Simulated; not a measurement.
## KLuS2, a known structure type with other elements, at an estimated volume

```xyz
4
Lattice="4.0310 0.0000 0.0000 -2.0155 3.4909 0.0000 0.0000 -2.3273 7.3975" Properties=species:S:1:pos:R:3 pbc="T T T"
K     0.0000    0.0000    0.0000
Lu    2.0155   -1.1636    3.6987
S     0.0000    0.0000    5.1810
S     2.0155    1.1636    2.2164
```

Single point with PBE, no spin polarisation. Cutoff 420 eV, PAW datasets, 8×8×8 Γ-centred k mesh, fermi-dirac filling (width 0.1 eV).

Is it stable against the elements?

-1.85 eV an atom against the elements' usual phases (free molecules for gases, crystals otherwise, with no correction for O₂ or N₂), so it is bound against them; other compounds may still compete. Relaxing would lower it.

Metal or insulator? Give the gap.

The gap is 2.42 eV, indirect (the least direct gap found is 3.22 eV).

What does the stress say?

The pressure is -2.0 GPa (compression positive), so with the atoms held at these fractions the cell would first shrink.

Which orbitals make up the band edges?

Within 0.7 eV of the edges, the states project mainly on S p (92 %) below the gap and on Lu d (73 %) above it.

Origin: a known structure type with other elements, at an estimated volume, so it need not be a known compound.

Cost: the run behind this (4 atoms in its input) took 31 s (wall time) on one thread (processor not recorded). The program was a development build.
